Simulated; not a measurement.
The elements of this relaxed trial crystal are hidden behind letters.

```
lattice vectors (Å)
   3.2906    0.0000    0.0000
  -1.6453    2.8497    0.0000
   0.0000    0.0000   15.7159
fractional positions
X 0.3333 0.6667 0.3318
X 0.6667 0.3333 0.8318
Z 0.3333 0.6667 0.0000
Z 0.3333 0.6667 0.6677
Z 0.6667 0.3333 0.1677
Z 0.6667 0.3333 0.5000
Q 0.3333 0.6667 0.1280
Q 0.3333 0.6667 0.4593
Q 0.3333 0.6667 0.7953
Q 0.6667 0.3333 0.2953
Q 0.6667 0.3333 0.6280
Q 0.6667 0.3333 0.9593
```

Method: DFT PBE, scalar-relativistic, plane waves, PAW. Plane waves to 420 eV, a 12×12×2 mesh through Γ for the 12-atom cell and 0.02 eV Gaussian smearing; no spin polarisation.

| Property | Result |
| --- | --- |
| Space group | P6_3mc (No. 186) |
| Conventional cell | a = 3.291 Å, c = 15.716 Å |
| Volume per atom | 12.28 Å³ |
| Density | 4.58 g/cm³ |
| Formation energy | −1.825 eV/atom |
| Gap on the 12×12×2 mesh of the 12-atom cell | 1.34 eV |

Energies are uncorrected and count from the elements' standard states at the same level.

Q: X is an s-block element of period 3, Z is a d-block element of period 4 and Q is a p-block element of period 2. Which elements are they?

A: X = Mg, Z = Zn, Q = O, so the formula is MgZn2O3. Density times volume gives a mean mass of 4.58 × 12.28/1.6605 = 33.9 u per atom, and this set has 33.8 u. Among the elements that the hints allow, noble gases aside, only these give it. Mg has 4 O at 1.98–2.00 Å; Zn on its first site is surrounded by 4 O at 2.00–2.01 Å; around O on its first site lie 4 Zn at 2.00–2.01 Å; 3 more sites not described.

Kohn–Sham gaps at this level usually fall short of measured ones. A later test with randomly moved atoms came back to the same energy, though modes that don't fit the test's cell weren't probed.

Wall times with 12 atoms in the input, where recorded: PBE single point, 11 s; PBE cell relaxation, 4.6 min. They ran on one thread of Intel Xeon at 2.5 GHz (Skylake/Cascade Lake). Launch command: `dft run input.yaml --threads 1 --pin off --max-ram 2560MiB --backend cpu --events-out ev --progress --plain --runs-dir out`. This isn't a like-for-like benchmark. The hosts were shared, so the times are rough. The program was a development build.
